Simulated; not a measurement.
What a change of settings does to a run on PbO

The cell was built from the rocksalt type and relaxed in the same program; it needn't be a known or the stable phase. The listed cell was then made from it by scaling, straining or moving an atom.

First run: DFT, PBE, all-electron LAPW, scalar-relativistic.

Command: `dft run input.yaml --threads 1 --pin off --max-ram 2048MiB --backend cpu --events-out ev --progress --plain --runs-dir out` The run took 27 s on 1 thread of Arm Neoverse V1, on a shared host, peak memory 0.46 GiB.

```yaml
crystal:
  lattice:
    - [0.0, 2.5790187441, 2.5790187441]
    - [2.5790187441, 0.0, 2.5790187441]
    - [2.5790187441, 2.5790187441, 0.0]
  atoms:
    - { symbol: Pb, position: [0.0, 0.0, 0.0] }
    - { symbol: O, position: [0.5, 0.5, 0.5] }
kpoints:
  mp_grid: { grid: [12, 12, 12] }
scf:
  occupations: { method: fermi_dirac, width: 0.05 }
hamiltonian:
  xc: pbe
  pseudopotentials: { kind: all_electron, lapw: { basis_error: 0.00025 } }
output:
  forces: true
  stress: true
  eigenvalues: true
```

Result: converged; pressure 6.13 GPa; gap on the k mesh 0.52 eV; 9 SCF iterations.

No spin–orbit coupling, which matters for the heavy atoms here.

The input is then changed:

```diff
@@ -11,6 +11,7 @@
 scf:
   occupations: { method: fermi_dirac, width: 0.05 }
+  convergence: { dr2_threshold: 1.0e-05 }
 hamiltonian:
-  xc: pbe
+  xc: revpbe
   pseudopotentials: { kind: all_electron, lapw: { basis_error: 0.00025 } }
 output:
```

(1) What does the second run give?

Answers

(1) It converged; pressure 8.39 GPa; gap on the k mesh 0.51 eV; 8 SCF iterations.
